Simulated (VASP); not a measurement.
# HfSiO4 (Cmcm) in VASP: density of states with PBE

Aim: the density of states of HfSiO4 with PBE.

All numbers are computed with VASP 6.6.1; they aren't measurements. Logs are shortened: lines on timing, memory, paths and dates and some standing lists are left out, and cuts for length are marked.

### 1 The crystal as given

The structure is orthorhombic, space group Cmcm (No. 63). Conventional cell: a = 5.465 Å, b = 8.199 Å, c = 6.693 Å, α = 90.00°, β = 90.00°, γ = 90.00°. Hf (site symmetry 2/m) has 6 O at 2.01 to 2.17 Å as nearest neighbours. Si (site symmetry m2m) has 4 O at 1.61 to 1.68 Å as nearest neighbours. Around O (site symmetry m) lie 1 Si at 1.68 Å. O (site symmetry m) is surrounded by 1 Si at 1.61 Å.

The cell was built by a generator and needn't be a form met in nature.

### 2 Density of states, PBE

Input file POSCAR:

```
HfSiO4
1.0
    2.7327500000     -4.0993300000      0.0000000000
    2.7327500000      4.0993300000      0.0000000000
    0.0000000000      0.0000000000      6.6932500000
Hf Si O
2 2 8
Direct
    0.0000000000      0.0000000000      0.0000000000
    0.0000000000      0.0000000000      0.5000000000
    0.6487630000      0.3512370000      0.2500000000
    0.3512370000      0.6487630000      0.7500000000
    0.2788820000      0.2163840000      0.2500000000
    0.7836160000      0.7211180000      0.2500000000
    0.7588410000      0.2411590000      0.4496100000
    0.7588410000      0.2411590000      0.0503900000
    0.2163840000      0.2788820000      0.7500000000
    0.7211180000      0.7836160000      0.7500000000
    0.2411590000      0.7588410000      0.5503900000
    0.2411590000      0.7588410000      0.9496100000
```

Input file INCAR.step1:

```
PREC = Accurate
ENCUT = 520
EDIFF = 1E-6
ISMEAR = 0
SIGMA = 0.03
LREAL = False
LASPH = True
NELM = 100
ALGO = Fast
ISIF = 2
LWAVE = False
LCHARG = True
LMAXMIX = 4
GGA = PE
KPAR = 4
```

Input file KPOINTS.step1:

```
regular mesh
0
Gamma
  6 6 4
```

Input file INCAR.step2:

```
PREC = Accurate
ENCUT = 520
EDIFF = 1E-6
ISMEAR = -5
SIGMA = 0.03
LREAL = False
LASPH = True
NELM = 100
ALGO = Fast
ISIF = 2
LWAVE = False
LCHARG = False
LMAXMIX = 4
GGA = PE
LORBIT = 11
KPAR = 4
NEDOS = 1001
ICHARG = 11
```

Input file KPOINTS.step2:

```
regular mesh
0
Gamma
  9 9 6
```

Potentials or basis: VASP PAW PBE potentials, release 64 (Hf_pv, Si, O).

On the command line:

```console
> cat potpaw_PBE.64/Hf_pv/POTCAR potpaw_PBE.64/Si/POTCAR potpaw_PBE.64/O/POTCAR > POTCAR
> cp INCAR.step1 INCAR
> cp KPOINTS.step1 KPOINTS
> mpirun -np 4 vasp_std > vasp.out
> cp INCAR.step2 INCAR
> cp KPOINTS.step2 KPOINTS
> mpirun -np 4 vasp_std > vasp.out
```

OUTCAR:

```text
PREC = Accurate
   ENCUT = 520
   EDIFF = 1E-6
   ISMEAR = -5
   LREAL = False
   LASPH = True
   NELM = 100
   ISIF = 2
   GGA = PE
   LORBIT = 11
   ICHARG = 11

 ion  position               nearest neighbor table
   1  0.000  0.000  0.000-   8 2.01  12 2.01   5 2.17   9 2.17  10 2.17   6 2.17   3 3.33   4 3.33
                             2 3.35   2 3.35   3 3.43   4 3.43   3 3.43   4 3.43
   2  0.000  0.000  0.500-   7 2.01  11 2.01   5 2.17   9 2.17  10 2.17   6 2.17   3 3.33   4 3.33
                             1 3.35   1 3.35   3 3.43   4 3.43   3 3.43   4 3.43
   3  0.649  0.351  0.250-   7 1.61   8 1.61   5 1.68   6 1.68   1 3.33   2 3.33   1 3.43   2 3.43
                             1 3.43   2 3.43
   4  0.351  0.649  0.750-  11 1.61  12 1.61   9 1.68  10 1.68   1 3.33   2 3.33   1 3.43   2 3.43
                             1 3.43   2 3.43
   5  0.279  0.216  0.250-   3 1.68   2 2.17   1 2.17
   6  0.784  0.721  0.250-   3 1.68   2 2.17   1 2.17
   7  0.759  0.241  0.450-   3 1.61   2 2.01
   8  0.759  0.241  0.050-   3 1.61   1 2.01
   9  0.216  0.279  0.750-   4 1.68   2 2.17   1 2.17
  10  0.721  0.784  0.750-   4 1.68   2 2.17   1 2.17
  11  0.241  0.759  0.550-   4 1.61   2 2.01
  12  0.241  0.759  0.950-   4 1.61   1 2.01

  LATTYP: Found a base centered orthorhombic cell.
 ALAT       =     5.4655000000
 B/A-ratio  =     1.5000750160
 C/A-ratio  =     1.2246363553

  Lattice vectors:

 A1 = (   2.7327500000,  -4.0993300000,   0.0000000000)
 A2 = (   2.7327500000,   4.0993300000,   0.0000000000)
 A3 = (   0.0000000000,   0.0000000000,   6.6932500000)

Analysis of symmetry for initial positions (statically):
=====================================================================
 Subroutine PRICEL returns:
 Original cell was already a primitive cell.

 Routine SETGRP: Setting up the symmetry group for a
 base centered orthorhombic supercell.

 Subroutine GETGRP returns: Found  8 space group operations
 (whereof  4 operations were pure point group operations)
 out of a pool of  8 trial point group operations.

The static configuration has the point symmetry C_2h.
 The point group associated with its full space group is D_2h.

Analysis of symmetry for dynamics (positions and initial velocities):
=====================================================================
 Subroutine PRICEL returns:
 Original cell was already a primitive cell.

 Routine SETGRP: Setting up the symmetry group for a
 base centered orthorhombic supercell.

 Subroutine GETGRP returns: Found  8 space group operations
 (whereof  4 operations were pure point group operations)
 out of a pool of  8 trial point group operations.

The dynamic configuration has the point symmetry C_2h.
 The point group associated with its full space group is D_2h.

 Subroutine INISYM returns: Found  8 space group operations
 (whereof  4 operations are pure point group operations),
 and found     1 'primitive' translations

----------------------------------------------------------------------------------------

                                     Primitive cell

  volume of cell :     149.9615

  direct lattice vectors                    reciprocal lattice vectors
     2.732750000 -4.099330000  0.000000000     0.182965877 -0.121971151  0.000000000
     2.732750000  4.099330000  0.000000000     0.182965877  0.121971151  0.000000000
     0.000000000  0.000000000  6.693250000     0.000000000  0.000000000  0.149404251

  length of vectors
     4.926705696  4.926705696  6.693250000     0.219894233  0.219894233  0.149404251

  position of ions in fractional coordinates (direct lattice)
     0.000000000  0.000000000  0.000000000
     0.000000000  0.000000000  0.500000000
     0.648763000  0.351237000  0.250000000
     0.351237000  0.648763000  0.750000000
     0.278882000  0.216384000  0.250000000
     0.783616000  0.721118000  0.250000000
     0.758841000  0.241159000  0.449610000
     0.758841000  0.241159000  0.050390000
     0.216384000  0.278882000  0.750000000
     0.721118000  0.783616000  0.750000000
     0.241159000  0.758841000  0.550390000
     0.241159000  0.758841000  0.949610000

  ion indices of the primitive-cell ions
[... 27 lines left out ...]
     0.000000000  0.000000000  0.024900708     0.000000000  0.000000000  0.166666667

  Length of vectors
     0.024432693  0.024432693  0.024900708

  Shift w.r.t. Gamma in fractional coordinates (k-lattice)
     0.000000000  0.000000000  0.000000000

 TETIRR: Found    729 inequivalent tetrahedra from     2916

 Subroutine IBZKPT returns following result:
 ===========================================

 Found    100 irreducible k-points:

 Following reciprocal coordinates:
            Coordinates               Weight
  0.000000  0.000000  0.000000      1.000000
  0.111111  0.000000  0.000000      4.000000
  0.222222  0.000000  0.000000      4.000000
  0.333333  0.000000  0.000000      4.000000
  0.444444  0.000000  0.000000      4.000000
  0.111111  0.111111  0.000000      2.000000
[... 16 lines left out ...]
 -0.333333  0.333333  0.000000      2.000000
  0.444444  0.444444  0.000000      2.000000
 [... further k-points ...]
   k-points           NKPTS =    100   k-points in BZ     NKDIM =    100   number of bands    NBANDS=     45
   number of dos      NEDOS =   1001   number of ions     NIONS =     12
   total plane-waves  NPLWV =  80000
   dimension x,y,z NGX =    40 NGY =   40 NGZ =   50
   dimension x,y,z NGXF=    80 NGYF=   80 NGZF=  100
   ions per type =               2   2   8
   NGX,Y,Z   is equivalent  to a cutoff of  13.50, 13.50, 12.42 a.u.
   NGXF,Y,Z  is equivalent  to a cutoff of  27.00, 27.00, 24.84 a.u.
 SYSTEM =  unknown system
   PREC   = accura    normal or accurate (medium, high low for compatibility)
   ISTART =      0    job   : 0-new  1-cont  2-samecut
   ICHARG =     11    charge: 1-file 2-atom 10-const
   ISPIN  =      1    spin polarized calculation?
   LNONCOLLINEAR =      F non collinear calculations
   LSORBIT =      F    spin-orbit coupling
   LASPH  =      T    aspherical Exc in radial PAW
   ENCUT  =  520.0 eV  38.22 Ry    6.18 a.u.   9.16  9.16 12.45*2*pi/ulx,y,z
   NELM   =    100;   NELMIN=  2; NELMDL=  0     # of ELM steps
   EDIFF  = 0.1E-05   stopping-criterion for ELM
   LREAL  =      F    real-space projection
[... 7 lines left out ...]
   TEBEG  =    0.0;   TEEND  =   0.0 temperature during run
   PSTRESS=    0.0 pullay stress
   NELECT =      76.0000    total number of electrons
   NUPDOWN=      -1.0000    fix difference up-down
   EMIN   =  10.00;   EMAX   =-10.00  energy-range for DOS
   EFERMI =   0.00;   METHOD = LEGACY
   ISMEAR =    -5;   SIGMA  =   0.03  broadening in eV -4-tet -1-fermi 0-gaus
   EFERMI_NEDOS =   21; number of points for ismear=-14 and -15
   IALGO  =     68    algorithm
   IMIX   =      4    mixing-type and parameters
     AMIX     =   0.40;   BMIX     =  1.00
     AMIX_MAG =   1.60;   BMIX_MAG =  1.00
  volume/ion in A,a.u.               =      12.50        84.33
  Fermi-wavevector in a.u.,A,eV,Ry     =   1.305227  2.466522 23.179128  1.703618
  Thomas-Fermi vector in A             =   2.436110
   LORBIT       =     11    0 simple, 1 ext, 2 COOP (PROOUT), +10 PAW based schemes
   GGA     = PE    functional components
   LHFCALC =     F    Hartree Fock is set to
   AEXX    =    0.0000 exact exchange contribution
   IVDW    =     0    specifies the selected vdW correction
   LEPSILON=     F    determine dielectric tensor
   LRPA    =     F    only Hartree local field effects (RPA)
 non-spin polarized calculation
 RMM-DIIS sequential band-by-band and
 Fermi weights with tetrahedron method with Bloechl corrections
  energy-cutoff  :      520.00
  volume of cell :      149.96
 maximum number of plane-waves:      4074
 NGX is ok and might be reduce to    40

 number of electron      75.9999982 magnetization

 Free energy of the ion-electron system (eV)
  ---------------------------------------------------
  ext. energy  EPLUGINS =         0.00000000
  ---------------------------------------------------
  free energy    TOTEN  =      -107.08272781 eV

  energy without entropy =     -107.08272781  energy(sigma->0) =     -107.08272781

 E-fermi :   2.2808     XC(G=0): -10.1535

 val. band max:        2.2499946980   @ k =   0.0000   0.0000   0.0000
 cond. band min:       5.4488356491   @ k =  -0.4444   0.4444   0.0000
 fundamental gap:      3.1988409511
 Fermi energy:         2.2807706857

 k-point     1 :       0.0000    0.0000    0.0000
  band No.  band energies     occupation
      1     -27.9170      2.00000
      2     -27.7403      2.00000
      3     -27.6469      2.00000
      4     -27.5851      2.00000
      5     -27.5546      2.00000
      6     -27.5231      2.00000
[... 1141 lines left out ...]
     44       8.0414      0.00000
     45       8.1229      0.00000

 [... further k-points ...]
[... 5 lines left out ...]
  --------------------------------------------------------------------------------------
  -------------------------------------------------------------------------------------
  Total        0.0051675      0.0116744     -0.0032574      0.0000000      0.0000000      0.0000000
  in kB        0.0552097      0.1247287     -0.0348022      0.0000000      0.0000000      0.0000000
  external PRESSURE =       0.0483787 kB  Pullay stress =       0.0000000 kB

 VOLUME and BASIS-vectors are now :
 -----------------------------------------------------------------------------
  energy-cutoff  :      520.00
  volume of cell :      149.96
      direct lattice vectors                 reciprocal lattice vectors
     2.732750000 -4.099330000  0.000000000     0.182965877 -0.121971151  0.000000000
     2.732750000  4.099330000  0.000000000     0.182965877  0.121971151  0.000000000
     0.000000000  0.000000000  6.693250000     0.000000000  0.000000000  0.149404251

 POSITION                                       TOTAL-FORCE (eV/Angst)
 -----------------------------------------------------------------------------------
      0.00000      0.00000      0.00000         0.000000      0.000000      0.000000
      0.00000      0.00000      3.34662         0.000000      0.000000      0.000000
      2.73275     -1.21966      1.67331         0.000000     -0.004223     -0.000000
      2.73275      1.21966      5.01994         0.000000      0.004223      0.000000
      1.35344     -0.25620      1.67331         0.000664     -0.000587      0.000000
      4.11206     -0.25620      1.67331        -0.000664     -0.000587      0.000000
      2.73275     -2.12215      3.00935         0.000000      0.000053      0.001171
      2.73275     -2.12215      0.33727         0.000000      0.000053     -0.001171
      1.35344      0.25620      5.01994         0.000664      0.000587     -0.000000
      4.11206      0.25620      5.01994        -0.000664      0.000587      0.000000
      2.73275      2.12215      3.68390         0.000000     -0.000053     -0.001171
      2.73275      2.12215      6.35598         0.000000     -0.000053      0.001171
 -----------------------------------------------------------------------------------
    total drift:                                0.000000      0.000000     -0.000000

  FREE ENERGIE OF THE ION-ELECTRON SYSTEM (eV)
  ---------------------------------------------------
  free  energy   TOTEN  =      -107.0827278058 eV

  energy  without entropy=     -107.0827278058  energy(sigma->0) =     -107.08272781

 total charge

# of ion       s       p       d       tot
------------------------------------------
    1        0.309   6.640   1.383   8.332
    2        0.309   6.640   1.383   8.332
    3        0.657   0.979   0.000   1.635
    4        0.657   0.979   0.000   1.635
    5        1.552   3.590   0.000   5.141
    6        1.552   3.590   0.000   5.141
    7        1.564   3.595   0.000   5.160
    8        1.564   3.595   0.000   5.160
    9        1.552   3.590   0.000   5.141
   10        1.552   3.590   0.000   5.141
   11        1.564   3.595   0.000   5.160
   12        1.564   3.595   0.000   5.160
--------------------------------------------------
tot         14.396  43.978   2.766  61.139
```

Run time: 3.4 min. Hardware: 4 MPI ranks of Intel Xeon Platinum 8488C (Sapphire Rapids), shared host; peak memory 0.62 GiB.

Results:

```
Valence electrons inside the program's atomic spheres : Hf 8.33; Si 1.64; O 5.14, 5.16
```

States per cell in windows of 1 eV (zero at the valence-band top; states under -8 eV left out):
| from (eV) | total | Hf1_d | Hf2_d | O7_p | O8_p | O11_p | O12_p |
| --- | --- | --- | --- | --- | --- | --- | --- |
| -8.0 | 0.94 | 0.04 | 0.04 | 0.02 | 0.02 | 0.02 | 0.02 |
| -7.0 | 3.07 | 0.10 | 0.10 | 0.10 | 0.10 | 0.10 | 0.10 |
| -6.0 | 3.76 | 0.15 | 0.15 | 0.19 | 0.19 | 0.19 | 0.19 |
| -5.0 | 7.66 | 0.30 | 0.30 | 0.36 | 0.36 | 0.36 | 0.36 |
| -4.0 | 8.52 | 0.32 | 0.32 | 0.47 | 0.47 | 0.47 | 0.47 |
| -3.0 | 8.18 | 0.16 | 0.16 | 0.49 | 0.49 | 0.49 | 0.49 |
| -2.0 | 8.81 | 0.12 | 0.12 | 0.87 | 0.87 | 0.87 | 0.87 |
| -1.0 | 7.39 | 0.09 | 0.09 | 1.07 | 1.07 | 1.07 | 1.07 |
| 0.0 | 0.00 | 0.00 | 0.00 | 0.00 | 0.00 | 0.00 | 0.00 |
| 1.0 | 0.00 | 0.00 | 0.00 | 0.00 | 0.00 | 0.00 | 0.00 |
| 2.0 | 0.00 | 0.00 | 0.00 | 0.00 | 0.00 | 0.00 | 0.00 |
| 3.0 | 1.29 | 0.41 | 0.41 | 0.01 | 0.01 | 0.01 | 0.01 |
| 4.0 | 2.79 | 0.96 | 0.96 | 0.01 | 0.01 | 0.01 | 0.01 |
| 5.0 | 8.23 | 2.73 | 2.73 | 0.14 | 0.14 | 0.14 | 0.14 |
| 6.0 | 1.66 | 0.21 | 0.21 | 0.02 | 0.02 | 0.02 | 0.02 |
| 7.0 | 0.08 | 0.01 | 0.01 | 0.00 | 0.00 | 0.00 | 0.00 |
